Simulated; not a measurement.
The cell is an ordered 8-atom cell of In2PN on the zincblende lattice (I-42d); cell and atoms were relaxed with r2SCAN. The symmetry is I-42d (No. 122, tetragonal); conventional cell a = 5.474 Å, c = 10.710 Å, 20.06 Å³ an atom. N is surrounded by 4 In at 2.19 Å; In is surrounded by 2 N at 2.19 Å and 2 P at 2.54 Å; P is surrounded by 4 In at 2.54 Å.

```yaml
crystal:
  lattice:
    - [-2.73688, 2.73688, 5.35518]
    - [2.73688, -2.73688, 5.35518]
    - [2.73688, 2.73688, -5.35518]
  atoms:
    - { symbol: N, position: [0.00000, 0.00000, 0.00000] }
    - { symbol: In, position: [0.62500, 0.67951, 0.55451] }
    - { symbol: N, position: [0.25000, 0.75000, 0.50000] }
    - { symbol: In, position: [0.92951, 0.37500, 0.05451] }
    - { symbol: P, position: [0.50000, 0.50000, 0.00000] }
    - { symbol: In, position: [0.12500, 0.07049, 0.44549] }
    - { symbol: P, position: [0.75000, 0.25000, 0.50000] }
    - { symbol: In, position: [0.32049, 0.87500, 0.94549] }
```

The questions ask for values computed with a PAW code on this geometry. Simulation only: non-magnetic, and no claim that this is the phase found in nature.

**Question.** Is there a gap with r2SCAN, and of what kind?

**Answer.** r2SCAN gives a direct gap of 0.19 eV at Γ.

**Question.** What does PBE give for the gap (6×6×6 mesh)?

**Answer.** PBE gives an indirect gap of 0.02 eV, from S₀–Γ (0.90 of the way from S₀) to Γ; the least direct gap is 0.14 eV at Γ. (This is within a few times the smearing of 0.02 eV, so the filling near the edges can be smeared.) The gap differs by -0.17 eV from r2SCAN's.

**Question.** How does the gap change from r2SCAN to PBE+SOC (6×6×6)?

**Answer.** With PBE+SOC the valence top lies at S₀–Γ (0.90 of the way from S₀) and the conduction bottom at Γ, 0.01 eV higher; the smallest vertical gap, at Γ, is 0.14 eV. (This is within a few times the smearing of 0.02 eV, so the filling near the edges can be smeared.) Spin-orbit coupling itself accounts for -0.01 eV. The gap differs by -0.18 eV from r2SCAN's.

**Question.** Estimate the gap with HSE06 on 4×4×4.

**Answer.** With HSE06 the gap is 0.61 eV and direct, at Γ. The gap differs by +0.42 eV from r2SCAN's.

Only the levels marked +SOC include spin-orbit coupling.

Gaps or overlaps of about a tenth of an eV are at the limit of these meshes: between the points read a gap can be smaller or closed.

The meshes of the hybrids are coarse, so their gaps aren't converged to the digits shown.

Small gaps with spin-orbit coupling can be splittings of inverted bands, not the fundamental gap; semilocal functionals often invert bands that the real crystal keeps in order.

Gaps under 0.1 eV (PBE, PBE+SOC) can't be told from a closed one: the bands may be in normal order or already inverted, which a gap's size doesn't show.

Run times: 6 timed runs behind this (inputs of 8 atoms) took 11 s to 2.4 min of wall time each (median 36 s), on 4 threads of Arm Neoverse V2. For example: PBE band structure, 11 s; r2SCAN single point, 12 s; PBE relaxation, 29 s; r2SCAN relaxation, 45 s; HSE06 single point, 2.4 min. Launch command: `dft run input.yaml --threads 4 --pin off --max-ram 6451MiB --backend cpu --events-out ev --progress --plain --runs-dir out`. The times give a sense of scale, and aren't a controlled comparison. The hosts were shared, and the program was a development build.
